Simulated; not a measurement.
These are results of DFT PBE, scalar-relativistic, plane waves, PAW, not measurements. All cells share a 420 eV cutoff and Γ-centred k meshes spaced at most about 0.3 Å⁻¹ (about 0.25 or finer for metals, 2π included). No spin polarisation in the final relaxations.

All energies are static (0 K, no zero-point motion). All come from trial cells, and lower structures may exist.

Question: Which of these relaxed structures of HfPdSe₂ is the lowest in energy?
A.

```xyz
4
Lattice="3.6848 0.0000 0.0000 -1.8424 3.1911 0.0000 0.0000 0.0000 6.8338" Properties=species:S:1:pos:R:3 pbc="T T T"
Hf    0.0000    0.0000    0.0000
Pd    0.0000    0.0000    3.4169
Se    1.8424    1.0637    1.6751
Se    1.8424    1.0637    5.1587
```

B.

```xyz
4
Lattice="3.7978 0.0000 0.0000 -1.8989 3.2890 0.0000 0.0000 0.0000 6.3968" Properties=species:S:1:pos:R:3 pbc="T T T"
Hf    0.0000    0.0000    3.1984
Pd    0.0000    0.0000    0.0000
Se    0.0000    2.1926    1.6015
Se    1.8989    1.0963    4.7952
```

C.

```xyz
4
Lattice="4.1799 0.0000 0.0000 0.0000 4.1799 0.0000 0.0000 0.0000 5.8493" Properties=species:S:1:pos:R:3 pbc="T T T"
Hf    2.0899    2.0899    2.9246
Pd    0.0000    0.0000    0.0000
Se    2.0899    0.0000    1.4476
Se    0.0000    2.0899    4.4017
```

D.

```xyz
4
Lattice="3.8552 0.0000 0.0000 0.0000 3.8552 0.0000 0.0000 0.0000 5.3559" Properties=species:S:1:pos:R:3 pbc="T T T"
Hf    0.0000    0.0000    0.0000
Pd    1.9276    1.9276    2.6779
Se    0.0000    0.0000    2.6779
Se    1.9276    1.9276    0.0000
```

Answer: B. It has space group P-3m1 (No. 164); the next, A, with space group P-6m2 (No. 187), lies 125 meV/atom higher. Counting Se atoms around Hf and Pd (those within 1.25 times the shortest such distance or 1.15 times the sum of covalent radii), the lowest and the next both have Hf 6, Pd 6.

Spin–orbit coupling, which can matter for Hf, is left out. Cells relaxed within their symmetry can be saddle points. Some candidate types were left out of the draw beforehand, so a known form may be missing.

Run times: 4 of the runs behind this (PBE cell relaxation; inputs of 4 atoms) needed 93 s to 4.2 min of wall time each, on one thread of Intel Xeon at 2.7 GHz. Launch command: `dft run input.yaml --threads 1 --pin off --max-ram 2560MiB --backend cpu --events-out ev --progress --plain --runs-dir out`. The hosts were shared with other jobs. The program was a development build.
